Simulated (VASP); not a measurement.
Crystal: VS2.

```
CELL_PARAMETERS angstrom
3.46416 0.00000 0.00000
-1.73208 3.00005 0.00000
0.00000 0.00000 5.58840
ATOMIC_POSITIONS crystal
V 0.00000 0.00000 0.00000
S 0.33333 0.66667 0.25200
S 0.66667 0.33333 0.74800
```

The cell was built by a generator and isn't the measured one.

* Program: VASP 6.6.1
* Task: relaxation of cell and atoms
* Functional: revPBE
* Potentials or basis: VASP PAW PBE potentials, release 64 (V_sv, S)
* Cutoff: 600 eV
* k mesh: 7 × 7 × 4
* Occupations: fermi-dirac, width 0.05 eV
* Spin: collinear spin, ferromagnetic start
* Starting moments: [2.0, 0.0, 0.0] μB

At the start: pressure -6.3 GPa; volume 19.36 Å³/atom.

**Question.** Where does the relaxation end?

**Answer.** Over 19 steps the energy falls by 106.9 meV/atom and the volume is 21.92 Å³/atom (+13.2 %); space group P-3m1 (No. 164, to 0.05 Å); moment 0.68 μB per cell.

The path:
```tsv
step	energy change (eV)	largest force (eV/Å)	pressure (GPa)	volume (Å³)
1	0.0000	0.6773	-6.26	58.08
2	-0.0902	0.8032	5.59	51.92
3	-0.1212	0.2207	1.16	53.88
4	-0.1767	0.0475	0.30	53.70
5	-0.1848	0.8233	-0.45	52.84
6	-0.2219	0.3343	-0.29	53.36
7	-0.2230	0.4188	-0.34	53.28
8	-0.2337	0.1674	1.93	52.83
9	-0.2337	0.1674	1.94	52.83
10	-0.2470	0.1687	1.62	53.60
11	-0.2777	0.1568	0.79	55.93
12	-0.3109	0.0681	-0.03	60.67
13	-0.3166	0.0253	-0.07	62.65
14	-0.3176	0.1136	-0.10	66.66
15	-0.3185	0.0831	-0.03	65.62
16	-0.3180	0.1937	-0.80	66.39
17	-0.3202	0.0468	-0.42	65.99
18	-0.3176	0.0821	0.96	65.17
19	-0.3207	0.0091	-0.01	65.75
```

Final structure:
```yaml
crystal:
  lattice:
    - [3.22215, 0.00000, 0.00000]
    - [-1.61107, 2.79046, 0.00000]
    - [0.00000, 0.00000, 7.31289]
  atoms:
    - { symbol: V, position: [0.00000, 0.00000, 0.00000] }
    - { symbol: S, position: [0.33333, 0.66667, 0.20047] }
    - { symbol: S, position: [0.66667, 0.33333, 0.79953] }
```

Caveat: the PAW data sets were made with another functional, which shifts forces and pressure a little; this functional lacks dispersion, which binds the layers, so the pressure and a relaxed spacing across them are unreliable.

Cost: the revPBE cell relaxation behind this (3 atoms in its input) needed 16 min of wall time on one MPI rank of Intel Xeon Platinum 8488C (Sapphire Rapids). Command: `mpirun -np 1 vasp_std > vasp.out`. The host was shared with other jobs, which can slow a run.
